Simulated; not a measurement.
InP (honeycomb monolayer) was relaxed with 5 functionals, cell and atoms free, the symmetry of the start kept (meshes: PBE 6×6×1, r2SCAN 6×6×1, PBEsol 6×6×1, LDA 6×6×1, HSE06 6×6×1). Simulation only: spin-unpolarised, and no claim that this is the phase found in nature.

The LDA result:
```yaml
crystal:
  lattice:
    - [4.13630, 0.00000, 0.00000]
    - [-2.06815, 3.58214, 0.00000]
    - [0.00000, 0.00000, 24.60000]
  atoms:
    - { symbol: In, position: [0.33333, 0.66667, 0.32385] }
    - { symbol: P, position: [0.66667, 0.33333, 0.34281] }
```
Periodic in the plane only; c spans the vacuum.

In-plane lattice: a = 4.136 Å, b = 4.136 Å, γ = 120.0°; thickness between the outer nuclei 0.47 Å. Around In lie 3 P at 2.43 Å; around P lie 3 In at 2.43 Å.

**Question.** How does the cell change with PBEsol?

**Answer.** a = 4.170 Å; the area differs by +1.7 % from LDA's. Around In lie 3 P at 2.46 Å; around P lie 3 In at 2.46 Å.

**Question.** What lattice does r2SCAN give?

**Answer.** a = 4.196 Å; the area differs by +2.9 % from LDA's. Around In lie 3 P at 2.46 Å; around P lie 3 In at 2.46 Å.

**Question.** Held at the r2SCAN cell, what mean stress do LDA and PBE find, and does its sign point to their own minimum?

**Answer.** Yes. LDA -1.01 N/m, and its relaxed area is -2.8 % from r2SCAN's; PBE +0.73 N/m, and its relaxed area is +1.2 % from r2SCAN's. Compression counts positive, so a positive stress asks for a larger cell.

Timing: 7 timed runs behind this (inputs of 2 atoms) needed 6 to 70 s of wall time each (median 8.9 s), on 2 threads of AMD EPYC 7R13 (Zen 3), plus one NVIDIA H100 GPU for 5 of the runs. For example: LDA single point, 6 s on 2 threads; HSE06 relaxation, 70 s on one NVIDIA H100 GPU, with 2 threads. The times give a sense of scale, and aren't a controlled comparison. The hosts were shared, and the program was a development build.
